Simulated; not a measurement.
# Which arrangement of a defect in rocksalt LiCl is lowest?

Calculated with an electronic-structure code (density functional theory, PAW, plane waves); no spin–orbit coupling unless a column names it. Supercell Cl32Li30Zr2, charge 0, a = 10.133 Å, b = 10.133 Å, c = 10.133 Å, α = 90.00°, β = 90.00°, γ = 90.00°, the single k point (¼, ¼, ¼). All starts hold the same atoms, so total energies compare directly. Each was relaxed with PBEsol in a fixed cell; other functionals are single points on PBEsol atoms.

Starts (places in fractions of the cell):
- start 1: Zr started on a Li site and Zr started on a Li site, 6.20 Å apart at the start at (0.500, 0.500, 0.500; 0.250, 0.250, 0.000)
- start 2: Zr started on a Li site and Zr started on a Li site, 5.07 Å apart at the start at (0.500, 0.500, 0.500; 0.000, 0.500, 0.500)
- start 3: Zr started on a Li site and Zr started on a Li site, 8.78 Å apart at the start at (0.500, 0.500, 0.500; 0.000, 0.000, 0.000)
- start 4: Zr started on a Li site and Zr started on a Li site, 3.58 Å apart at the start at (0.500, 0.500, 0.500; 0.250, 0.250, 0.500)

Q: Which start is likely to end lowest, and by about how much?

A: PBEsol: start 4, by 1.16 eV over the next; r²SCAN: start 4, by 0.47 eV over the next.

```csv
start,PBEsol energy above the lowest (eV),r²SCAN energy above the lowest (eV),"moment (μB, PBEsol)",nearest atoms at the end (Å)
start 1,3.03,3.32,0 (no spin)*,"Cl 2.61, Cl 2.61, Cl 2.61, Cl 2.65"
start 2,1.16,0.47,0.0 (absolute 4.9),"Cl 2.53, Cl 2.53, Cl 2.65, Cl 2.65"
start 3,3.44,3.66,0 (no spin)*,"Cl 2.63, Cl 2.63, Cl 2.63, Cl 2.63"
start 4,0.00,0.00,0 (no spin)*,"Cl 2.51, Cl 2.51, Cl 2.65, Cl 2.66"
```

The functionals agree on the lowest. By r²SCAN the Boltzmann weight of the second against the lowest is about 0.004 at 1000 K, before site counts and vibrations. Against the farthest pair that the cell allows (start 3), the nearest (start 4) lies 3.66 eV lower; the far pair isn't yet free of its partner and images.

* the shell looks open, and a state of higher spin may be lower.

Nearest atoms count from the first placed atom, else from the first vacant site. Each end is a point of small forces, not tested as a minimum, and a lower structure may exist that no start reached.

Timing: 8 timed runs behind this (inputs of 64 atoms) needed 8.8 s to 1.9 min of wall time each (median 34 s), on 8 threads of various AMD EPYC, Arm Neoverse and Intel Xeon processors, plus one NVIDIA GB300 GPU for 2 of the runs. Among them: r2SCAN single point (3 runs), 24 s to 1.9 min each on 8 threads; PBEsol relaxation (3 runs), 33 to 68 s each on 8 threads. Launch command of the longest: `dft run in.yaml --threads 8 --pin off --max-ram 13300MiB --runs-dir r --events-out ev --progress --plain`. Each time covers all that its run computed. The hosts were shared, and the program was a development build.
